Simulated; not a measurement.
## ZnO: rock salt less zinc blende, one formula unit

ZnO (Fm-3m), 4×4×4 mesh:

```
Zn O
1.0
     0.00000    2.13750    2.13750
     2.13750    0.00000    2.13750
     2.13750    2.13750    0.00000
Zn O
1 1
Direct
  0.00000 0.00000 0.00000
  0.50000 0.50000 0.50000
```

ZnO (F-43m), 4×4×4 mesh:

```
CELL_PARAMETERS angstrom
0.00000 2.29200 2.29200
2.29200 0.00000 2.29200
2.29200 2.29200 0.00000
ATOMIC_POSITIONS crystal
Zn 0.00000 0.00000 0.00000
O 0.25000 0.25000 0.25000
```

RPA total energy on PBE orbitals, soft PAW set, first generation; wave cutoff 800 eV, correlation extrapolated to infinite response cutoff from cutoffs up to 500 eV, long-wavelength term: neglected.

PBE gives +0.31 eV.

(1) What does RPA give, and how does it split?

## Answers

(1) +0.17 eV: exact exchange +0.38 eV and correlation -0.20 eV. The meshes are coarse, which can move each part by tenths of an eV, so these aren't converged reaction energies.

Soft PAW datasets can recover too little correlation energy, by a few per cent up to a quarter and more. This ran on a trial build of the method.
